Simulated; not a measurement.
KMgCl3 (cubic perovskite), relaxed with r2SCAN. It is cubic, Pm-3m (No. 221); a = 4.966 Å in the conventional setting, 24.49 Å³ an atom. K is surrounded by 12 Cl at 3.51 Å; Mg is surrounded by 6 Cl at 2.48 Å; Cl is surrounded by 2 Mg at 2.48 Å and 4 K at 3.51 Å.

The axes x, y and z are those of this cell:
```
K Mg Cl
1.0
     4.96577    0.00000    0.00000
     0.00000    4.96577    0.00000
     0.00000    0.00000    4.96577
K Mg Cl
1 1 3
Direct
  0.00000 0.00000 0.00000
  0.50000 0.50000 0.50000
  0.50000 0.50000 0.00000
  0.50000 0.00000 0.50000
  0.00000 0.50000 0.50000
```

Unstrained: PBE gives an indirect gap of 4.408 eV, from R to Γ; the least direct gap is 4.860 eV at Γ. r2SCAN gives an indirect gap of 5.287 eV, from R to Γ; the least direct gap is 5.756 eV at Γ. The HSE06 gap is indirect, 5.830 eV (R to Γ), below the direct gap of 6.286 eV at Γ. Meshes: PBE 6×6×6, r2SCAN 6×6×6, HSE06 4×4×4. Strains are changes of length per length, and xy shears are angles. After each strain the atoms were relaxed again with r2SCAN within the symmetry that the strain leaves, so tilts or polar shifts that break it weren't tested; points keep the names that they have in the unstrained zone. Simulation only: spin-unpolarised, and no claim that this is the phase found in nature.

(1) Apply uniaxial +4.0 % along x, other directions held. How far does the gap move, against the unstrained cell?

(2) For epitaxial +4.0 % in the xy plane, how far does the free direction move, and what happens to the gap?

(3) One strain changed the r2SCAN stress by xx -0.39, yy -0.39, zz -1.20 GPa (compression positive) and the gap by -0.128 eV (PBE), -0.128 eV (r2SCAN), -0.135 eV (HSE06). Which kind of strain was it, and roughly how large?

(4) One strain changed the r2SCAN stress by xx +0.03, yy +0.03, zz 0.00, xy -0.61 GPa (compression positive) and the gap by -0.020 eV (PBE), -0.020 eV (r2SCAN), -0.020 eV (HSE06). Which kind of strain was it, and roughly how large?

Answers

(1) PBE: the gap goes from 4.408 to 4.162 eV (-0.246 eV). r2SCAN: the gap goes from 5.287 to 5.038 eV (-0.249 eV). HSE06: the gap goes from 5.830 to 5.570 eV (-0.260 eV). The r2SCAN energy rises by 7.0 meV an atom.

(2) The normal strain at zero normal stress is -2.15 %, 0.54 of the in-plane strain with the sign turned. PBE: the gap goes from 4.408 to 4.113 eV (-0.295 eV). r2SCAN: the gap goes from 5.287 to 4.989 eV (-0.298 eV). HSE06: the gap goes from 5.830 to 5.517 eV (-0.313 eV).

(3) Uniaxial +2.0 % along z, other directions held. The pattern of the stress gives the kind; the size needs the stiffness, so it is an estimate.

(4) Xy shear, engineering strain (angle) +3.0 %. The pattern of the stress gives the kind; the size needs the stiffness, so it is an estimate.

The meshes of the hybrids are coarse, so their gaps aren't converged to the digits shown.

Wall time of the runs with 5 atoms in the input: PBE single point (5 runs), 1.9 to 4.2 s each; r2SCAN single point (5 runs), 5.8 to 12 s each; HSE06 single point (5 runs), 42 to 61 s each. They ran on 2 threads of Arm Neoverse V2. Launch command: `dft run input.yaml --threads 2 --pin off --max-ram 2211MiB --backend cpu --events-out ev --progress --plain --runs-dir out`. The times give a sense of scale, and aren't a controlled comparison. The hosts were shared, so the times are rough. The program was a development build.
